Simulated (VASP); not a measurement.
Crystal: MoAs2.

```
Mo As
1.0
     0.00000    3.40897    3.40897
     3.40897    0.00000    3.40897
     3.40897    3.40897    0.00000
Mo As
1 2
Direct
  0.00000 0.00000 0.00000
  0.25000 0.25000 0.25000
  0.75000 0.75000 0.75000
```

The cell was built by a generator and needn't be a form met in nature.

| Item | Value |
| --- | --- |
| Program | VASP 6.6.1 |
| Task | relaxation of cell and atoms |
| Functional | PBE |
| Potentials or basis | VASP PAW PBE potentials, release 64 (Mo_sv, As) |
| Cutoff | 600 eV |
| k mesh | 7 × 7 × 7 |
| Occupations | gaussian, width 0.05 eV |
| Spin | no spin polarisation |

At the start: pressure -18.5 GPa; volume 26.41 Å³/atom.

**Question.** Where does the relaxation end?

**Answer.** Over 6 steps the energy falls by 559.5 meV/atom and the volume is 19.26 Å³/atom (-27.1 %); space group Fm-3m (No. 225, to 0.05 Å).

Step by step:
| step | energy change (eV) | largest force (eV/Å) | pressure (GPa) | volume (Å³) |
| --- | --- | --- | --- | --- |
| 1 | 0.0000 | 0.0000 | -18.54 | 79.23 |
| 2 | -1.0232 | 0.0000 | 28.07 | 49.10 |
| 3 | -1.6780 | 0.0000 | -0.56 | 58.05 |
| 4 | -1.6784 | 0.0000 | 0.23 | 57.67 |
| 5 | -1.6784 | 0.0000 | -0.21 | 57.89 |
| 6 | -1.6785 | 0.0000 | 0.01 | 57.78 |

Final structure:
```xyz
3
Lattice="0.0000 3.0684 3.0684 3.0684 0.0000 3.0684 3.0684 3.0684 0.0000" Properties=species:S:1:pos:R:3 pbc="T T T"
Mo    0.0000    0.0000    0.0000
As    1.5342    1.5342    1.5342
As    4.6026    4.6026    4.6026
```

Caveat: the volume moved by over 15 % at a fixed basis, so the end points are rough.

Time and hardware: the PBE cell relaxation behind this (3 atoms in its input) took 90 s of wall time on one MPI rank of AMD EPYC 9R45 (Zen 5). Launch command: `mpirun -np 1 vasp_std > vasp.out`. The host was shared, so the time is rough.
